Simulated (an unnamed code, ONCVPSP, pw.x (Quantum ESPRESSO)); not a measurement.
## From atom to crystal: ONCV potential for W

```
Element                 : W (Z = 74)
Generator               : ONCVPSP 4.0.1.1 (patched build)
Type                    : optimised norm-conserving Vanderbilt (ONCV)
Functional              : PBE
Relativity              : scalar-relativistic
Frozen core             : [Xe] 4f14
Valence charge          : 6
Reference configuration : 5d4 6s1.5 6p0.5
Partial waves           : 6s: rc 2.40 bohr, ncon 3, nbas 8, qcut 2.3 1/bohr, 2 projectors, debl 3.7 Ha; 6p: rc 3.90 bohr, ncon 4, nbas 7, qcut 2.3 1/bohr, 2 projectors, debl 3.6 Ha; 5d: rc 2.80 bohr, ncon 3, nbas 8, qcut 6 1/bohr, 3 projectors, debl 1 Ha
Local potential         : polynomial inside 1.70 bohr (lpopt 5, dvloc0 0 Ha)
Core correction         : Teter function fitted to the true core (icmod 2), fcfact 0.35
```

Atomic tests: cutoffs needed: 11 Ha and 29 Ha (the cutoffs (Ha) at which the residual kinetic energy of the hardest occupied pseudo-wave falls to 1 and 0.1 mHa per electron) The cutoffs count occupied waves only; projector 2 of the s channel, the hardest unoccupied one, needs 43 Ha at the loose tolerance.; ghost test: no bound ghost flagged; GHOST(+) flagged for s at 17.0 eV, p at 86.4 eV; configuration tests: 3 of 4 tests not solved or not reliable.

Crystal test: bcc W in pw.x 7.5, no spin, 14³ k-points, Fermi–Dirac smearing 0.01 Ry, cutoffs 70/280 Ry. The reference is all-electron LAPW (unnamed code) with the same functional, mesh and smearing; V0 and B0 come from Birch–Murnaghan fits to the pressures at five volumes. Errors are pseudo minus all-electron; Δ is the rms difference of the E(V) curves that follow from these fits, minima aligned, over ±6 % about the mean V0. Mesh and smearing are coarse, so the numbers serve the comparison and aren't converged zero-temperature values; the lattice is a test structure that the element need not adopt.

| V (Å³/atom) | P all-electron (GPa) | P pseudo (GPa) |
| --- | --- | --- |
| 15.323 | 17.51 | 13.51 |
| 15.727 | 8.35 | 5.82 |
| 16.130 | 0.30 | -1.05 |
| 16.533 | -6.79 | -7.18 |
| 16.936 | -13.02 | -12.65 |

All-electron: a0 = 3.184 Å (V0 = 16.15 Å³/atom), B0 = 300.6 GPa.

Pseudopotential: mean pressure error (GPa): -1.58; a0 (Å): 3.179; a0 error (%): -0.17; B0 error (%): -12.5; Δ (meV/atom): 6.5. The largest radius (3.90 bohr) exceeds half the bond length (2.60 bohr), so the spheres overlap, which is one possible source of error among others. This is a poor potential for the solid. The generator flags a localised state at positive energy (s at 17 eV). Atomic configuration tests: 3 of 4 tests not solved or not reliable.

Problem. At the middle volume, how do free energy and pressure move when the wave cutoff is lowered (ecutrho kept at four times it)?

Solution.

```tsv
cutoff (Ry)	shift of F (meV/atom)	shift of P (GPa)
32	+14.8	-0.34
42	+4.5	-0.07
56	+2.5	-0.04
```

The run at the middle volume (104 k-points, 9 iterations) took about 40 s on one core of a shared host (Neoverse-N1, 64 threads, 124 GiB, load 56).
